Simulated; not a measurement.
# O: strong compression

An exercise on one series of results from a longer session: the logs are not shown, and one member is left open.

Method: DFT PBEsol, with the methods named in each step.

### The starting structure

Symmetry: Pm-3m, No. 221, cubic system. Conventional cell: a = 2.282 Å, b = 2.282 Å, c = 2.282 Å, α = 90.00°, β = 90.00°, γ = 90.00°. O (site symmetry m-3m) has 6 O at 2.28 Å in its first shell of neighbours.

Structure file:

```
CELL_PARAMETERS angstrom
2.28177 0.00000 0.00000
0.00000 2.28177 0.00000
0.00000 0.00000 2.28177
ATOMIC_POSITIONS crystal
O 0.00000 0.00000 0.00000
```

Whether this phase is the stable one at these pressures isn't tested.

The first run:

input.yaml

```yaml
crystal:
  lattice:
    - [2.2817714765, 0.0, 0.0]
    - [0.0, 2.2817714765, 0.0]
    - [0.0, 0.0, 2.2817714765]
  atoms:
    - { symbol: O, position: [0.0, 0.0, 0.0] }
kpoints:
  mp_grid: { grid: [16, 16, 16] }
scf:
  occupations: { method: fermi_dirac, width: 0.05 }
hamiltonian:
  xc: pbesol
  pseudopotentials: { kind: paw }
output:
  forces: true
  stress: true
relax:
  f_tol: 0.005
  max_steps: 40
  cell: {}
```

Command:

```sh
$ dft run input.yaml --threads 1 --pin off --max-ram 2048MiB --backend cpu --events-out ev --progress --plain --runs-dir out
```

Steps of the session up to this table: Cell relaxed at zero pressure, PAW; Volume scaled by 1, PAW; Volume scaled by 0.95, PAW; Volume scaled by 0.85, PAW; Volume scaled by 0.75, PAW; Volume scaled by 0.65, PAW; Volume scaled by 0.55, PAW; Volume scaled by 0.45, PAW; Volume scaled by 0.45, PAW (cutoff 800 eV); Volume scaled by 0.4, PAW; Volume scaled by 0.4, PAW (core large).

One of the session's tables, all rows but one given; the rest of the session is left out.

 The rows PAW, 0.4 and PAW (core large), 0.4 agree to the last digit and may rest on the same set-up.

| method | volume over the first | volume (Å³/atom) | pressure (GPa) |
| --- | --- | --- | --- |
| PAW | 1 | 7.551 | -0.01 |
| PAW | 0.95 | 7.173 | 11.53 |
| PAW | 0.85 | ? | ? |
| PAW | 0.75 | 5.663 | 108.45 |
| PAW | 0.65 | 4.908 | 219.86 |
| PAW | 0.55 | 4.153 | 427.73 |
| PAW | 0.45 | 3.398 | 842.08 |
| PAW | 0.4 | 3.020 | 1194.81 |
| PAW (core large) | 0.4 | 3.020 | 1194.81 |
| PAW (cutoff 800 eV) | 0.45 | 3.398 | 840.54 |

Q: Estimate the row for PAW, 0.85 from the others.

The run gave: volume (Å³/atom): 6.418; pressure (GPa): 46.92. In the column «volume (Å³/atom)» it lies between PAW, 0.75 (5.663) and PAW, 0.95 (7.173).

Caveats from the session: At pressures up to 1195 GPa the PAW spheres may overlap and frozen cores may not hold, so those PAW values are rough without an all-electron check.

Cost: 11 timed runs behind this took 0.41 to 4.2 s of wall time each (median 0.58 s), on one thread of Intel Xeon 6975P-C (Granite Rapids). The hosts were shared, so the times are rough. The program was a development build.
